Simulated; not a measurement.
The elements of this relaxed trial crystal are hidden behind letters.

```
lattice vectors (Å)
  -2.2941    2.2941    9.7593
   2.2941   -2.2941    9.7593
   2.2941    2.2941   -9.7593
fractional positions
X 0.5000 0.5000 0.0000
Z 0.8368 0.8368 0.0000
Z 0.1632 0.1632 0.0000
Q 0.5757 0.0757 0.5000
Q 0.2500 0.7500 0.5000
Q 0.9243 0.4243 0.5000
```

The calculation used DFT PBE, scalar-relativistic, plane waves, PAW. The final run on the 6-atom cell used 420 eV, a Γ-centred 12×12×12 mesh, 0.10 eV smearing and no spin polarisation.

- Space group: I-4m2 (No. 119)
- Conventional cell: a = 4.588 Å, c = 19.519 Å
- Volume per atom: 34.24 Å³
- Density: 5.03 g/cm³
- Energy over the elements: −0.13 eV/atom
- Gap on the 12×12×12 mesh of the 6-atom cell: 0 eV (the bands meet within 0.015 eV)

Energies are uncorrected and count from the elements' standard states at the same level.

Problem. X is a p-block element of period 3, Z is a p-block element of period 5 and Q is a p-block element of period 5. Which elements are they?

Solution. X = Al, Z = In, Q = Sb, so the formula is AlIn2Sb3. Density times volume gives a mean mass of 5.03 × 34.24/1.6605 = 103.7 u per atom, and this set has 103.6 u. Al has 4 Sb at 2.73 Å; around In lie 4 Sb at 2.85–2.86 Å; Sb on a site of symmetry 2mm is surrounded by 2 Al at 2.73 Å and 2 In at 2.86 Å; 1 more site not described. Other sets within the hints have nearly the same mass, so mass alone doesn't settle it; this one was computed.

Spin–orbit coupling, which can matter for Sb, is left out. The zero gap may come from the functional, which often closes small gaps. Symmetry constrained the relaxation, so the result can be a saddle point.

Wall-clock times with 6 atoms in the input, where recorded: PBE single point, 32 s; PBE cell relaxation (2 runs), 4.5 to 12 min each. They ran on one thread of Intel Xeon at 2.5 GHz (Skylake/Cascade Lake). Launch command: `dft run input.yaml --threads 1 --pin off --max-ram 2560MiB --backend cpu --events-out ev --progress --plain --runs-dir out`. Each time covers all that its run computed. The hosts were shared, so the times are rough. The program was a development build.
